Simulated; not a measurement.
Consider a crystal of Zn3SnO in space group Cmmm (No. 65), with Zn on 4k and 2d; Sn on 2c; O on 2a.

Level of theory: DFT PBE, scalar-relativistic, plane waves, PAW. Cutoff 420 eV, Γ-centred mesh, Gaussian smearing, no spin polarisation.

The zero of energy is the elements' standard structures at the same level (O₂ as a molecule); no fitted shifts are applied. The references include grey tin.

Question: Predict the relaxed structure.

Answer:

Space group Cmmm (No. 65). a = 5.501 Å, b = 5.788 Å, c = 8.191 Å, α = 90.00°, β = 90.00°, γ = 90.00°
```
atom  site  symmetry       x       y       z
  Zn    4k       mm2  0.0000  0.0000  0.7853
  Zn    2d       mmm  0.0000  0.0000  0.5000
  Sn    2c       mmm  0.5000  0.0000  0.5000
   O    2a       mmm  0.0000  0.0000  0.0000
```

Around Zn on a site of symmetry mm2 lie 1 O at 1.76 Å and 1 Zn at 2.34 Å; Zn on a site of symmetry mmm is surrounded by 2 Zn at 2.34 Å and 4 Sn at 2.75–2.89 Å; Sn is surrounded by 4 Zn at 2.75–2.89 Å; O has 2 Zn at 1.76 Å. Another local minimum with the same sites may exist.

Question: And its energy and gap?

Answer: The formation energy is −0.04 eV/atom and the gap on the 10×10×6 mesh of the 5-atom cell is 0 eV (a metal).

The last run used Gaussian smearing of 0.10 eV. A structure relaxed within its symmetry needn't be a true minimum. Another cell of Zn3SnO relaxed alike, in Pm-3m, lies 73 meV/atom lower, so this cell isn't the stable form at this level.

Wall-clock times with 5 atoms in the input, where recorded: PBE single point, 10 s; PBE cell relaxation (3 runs), 77 s to 6.2 min each. They ran on one thread of AMD EPYC (Zen 3). Launch command: `dft run input.yaml --threads 1 --pin off --max-ram 2560MiB --backend cpu --events-out ev --progress --plain --runs-dir out`. Each time covers all that its run computed. The hosts were shared with other jobs. The program was a development build.
